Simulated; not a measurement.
## Energy ranking of Ge4BC3 structures

Theory: DFT PBE, scalar-relativistic, plane waves, PAW. Settings: cutoff 420 eV, Γ-centred meshes spaced at most about 0.3 Å⁻¹, and about 0.25 Å⁻¹ or finer for metals (2π included), Gaussian smearing. No spin polarisation.

The zero of energy is the elements' standard structures at the same level; no fitted shifts are applied.

Temperature and zero-point effects are left out. The comparison covers the computed candidates alone. For metals, differences of a few meV/atom aren't resolved. No dispersion correction is applied, so the spacing and binding between layers, chains or molecules are poorly described (P6/mmm), and this can change margins and order among such cells. In P3m1, I-42m, P-43m an odd number of electrons in the primitive cell allows no gap without spin; a larger cell or a magnetic state could open one. The reference form of C is held partly by dispersion forces, which this level lacks.

Invented guesses were relaxed alike, and ends that match in structure were merged. ΔE counts from the first row. Coordination counts C atoms around B and Ge (those within 1.25 times the shortest such distance or 1.15 times the sum of covalent radii, 1.27 where that leaves under three; the shortest distance is added where it exceeds 1.18 times the sum of covalent radii; a slash parts the counts of unlike sites). The ends were matched against large subsets of the Crystallography Open Database and the Materials Project, so a missing match doesn't prove that a structure is unreported.

| # | reached from | type and space group | atoms | Å³/atom | coordination | ΔE (meV/atom) | gap on mesh (eV) | in databases |
| --- | --- | --- | --- | --- | --- | --- | --- | --- |
| 1 | a cell proposed by chemical analogy | P6/mmm (No. 191) | 16 | 14.3 | Ge 6 from 3.6 Å/4+6 from 3.6 Å, B 3 | 0 | 0.00 | no match |
| 2 | a cell proposed by chemical analogy | P3m1 (No. 156) | 8 | 12.7 | Ge 1/3/4, B 6 from 3.4 Å | 67 | 0.00 | no match |
| 3 | a cell proposed by chemical analogy | I-42m (No. 121) | 8 | 12.8 | Ge 3, B 12 from 3.3 Å | 98 | 0.00 | no match |
| 4 | a cell proposed by chemical analogy | Pmn2_1 (No. 31) | 16 | 12.8 | Ge 3, B 12 from 3.3 Å | 101 | 0.00 | no match |
| 5 | Al3GaN4 type (P-43m) | P-43m (No. 215) | 8 | 12.8 | Ge 3, B 12 from 3.3 Å | 105 | 0.00 | no match |

The lowest: Space group P6/mmm (No. 191), hexagonal, a = 5.384 Å, c = 9.085 Å. Ge on a site of symmetry 6mm has 7 Ge at 2.58–2.69 Å; around Ge on a site of symmetry 2mm lie 7 Ge at 2.63–2.69 Å; around B lie 3 C at 1.64 Å; C has 2 C at 1.47 Å and 1 B at 1.64 Å. Its energy over the elements is +0.41 eV/atom. The separate elements lie lower, so it is unstable against them. An observed structure of this formula, if there is one, may be missing.

Space group P6/mmm (No. 191). a = 5.384 Å, b = 5.384 Å, c = 9.085 Å, α = 90.00°, β = 90.00°, γ = 120.00°
| atom | site | symmetry | x | y | z |
| --- | --- | --- | --- | --- | --- |
| Ge | 2e | 6mm | 0.0000 | 0.0000 | 0.6420 |
| Ge | 6i | 2mm | 0.0000 | 0.5000 | 0.6448 |
| B | 2c | -6m2 | 0.3333 | 0.6667 | 0.0000 |
| C | 6l | mm2 | 0.8421 | 0.1579 | 0.0000 |

The second: Space group P3m1 (No. 156), trigonal, a = 3.268 Å, c = 10.977 Å. Ge on its first site is surrounded by 4 C at 1.99–2.00 Å; Ge on its second site has 4 C at 1.99–2.01 Å; B has 4 Ge at 2.07–2.08 Å; C on its first site has 4 Ge at 1.99–2.01 Å; 4 more sites not described. The shortest distance is 1.47 Å (C–C) in the first and 1.99 Å (Ge–C) in the second. The first holds Ge–Ge nets (shortest 2.58 Å) and C–C units of three or more atoms (shortest 1.47 Å); in the second the shortest Ge–Ge distance is 3.26 Å and the shortest C–C distance is 3.26 Å. Cells relaxed within their symmetry can be saddle points. Some types were kept out of the candidates beforehand, so the set may lack a known form.
